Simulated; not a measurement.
Structure: YSc5O9 on the sites of the B-type structure (relaxed group Cm), at its r2SCAN minimum. Space group Cm (No. 8), monoclinic; conventional cell a = 13.448 Å, b = 3.237 Å, c = 8.088 Å, β = 101.1°, 11.52 Å³ an atom. Y is surrounded by 7 O at 2.17–2.44 Å; Sc is surrounded by 7 O at 2.10–2.34 Å; Sc is surrounded by 6 O at 2.05–2.26 Å; Sc is surrounded by 7 O at 2.08–2.67 Å; Sc is surrounded by 7 O at 2.06–2.52 Å; Sc is surrounded by 6 O at 2.04–2.27 Å; O is surrounded by 3 Sc at 2.10–2.26 Å and 2 Y at 2.37 Å; O is surrounded by 4 Sc at 2.04–2.10 Å (further sites aren't listed).

4 runs of the program on this cell differ in the functional (and in the settings that go with it). Levels are in eV from each run's valence top; v1 is the last filled band, c1 the first empty one.

Run A, mean stress -0.9 GPa (compression positive):

| point | v4 | v3 | v2 | v1 | c1 | c2 |
| --- | --- | --- | --- | --- | --- | --- |
| Γ | -0.47 | -0.43 | -0.13 | 0.00 | 6.25 | 6.48 |
| C | -0.80 | -0.75 | -0.51 | -0.40 | 6.79 | 6.95 |
| Y₂ | -0.69 | -0.53 | -0.47 | -0.38 | 5.94 | 6.57 |

Run B, mean stress +3.3 GPa (compression positive):

| point | v4 | v3 | v2 | v1 | c1 | c2 |
| --- | --- | --- | --- | --- | --- | --- |
| Γ | -0.43 | -0.40 | -0.12 | 0.00 | 3.79 | 3.97 |
| C | -0.71 | -0.70 | -0.50 | -0.32 | 4.25 | 4.43 |
| Y₂ | -0.65 | -0.50 | -0.43 | -0.33 | 3.54 | 4.01 |

Run C, mean stress -0.9 GPa (compression positive):

| point | v4 | v3 | v2 | v1 | c1 | c2 |
| --- | --- | --- | --- | --- | --- | --- |
| Γ | -0.47 | -0.43 | -0.13 | 0.00 | 5.50 | 5.72 |
| C | -0.79 | -0.74 | -0.51 | -0.40 | 6.03 | 6.19 |
| Y₂ | -0.68 | -0.53 | -0.47 | -0.38 | 5.19 | 5.81 |

Run D, mean stress 0.0 GPa (compression positive):

| point | v4 | v3 | v2 | v1 | c1 | c2 |
| --- | --- | --- | --- | --- | --- | --- |
| Γ | -0.44 | -0.40 | -0.13 | 0.00 | 4.30 | 4.47 |
| C | -0.71 | -0.71 | -0.50 | -0.32 | 4.74 | 4.93 |
| Y₂ | -0.65 | -0.49 | -0.43 | -0.34 | 4.04 | 4.52 |

Problem. Match the runs to PBE, r2SCAN, HSE06, PBE0.

Solution. A is PBE0, B is PBE, C is HSE06, D is r2SCAN. In order of the gap: PBE 3.54, r2SCAN 4.04, HSE06 5.19, PBE0 5.94 eV. The stress vanishes for r2SCAN, which relaxed the cell.

Note: simulated data, non-magnetic, for a generated structure that need not be the stable one.

The program warns that its thresholds are loose for a hybrid's stress.

The meshes of the hybrids are coarse, so their gaps aren't converged to the digits shown.

Wall time of the runs with 15 atoms in the input: PBE band structure, 11 s; r2SCAN single point, 11 s; r2SCAN relaxation, 50 s; PBE relaxation, 80 s; HSE06 single point, 2.5 min; PBE0 single point, 2.6 min. They ran on one NVIDIA H100 GPU, with 2 threads of AMD EPYC 7R13 (Zen 3). The times give a sense of scale, and aren't a controlled comparison. The hosts were shared, and the program was a development build.
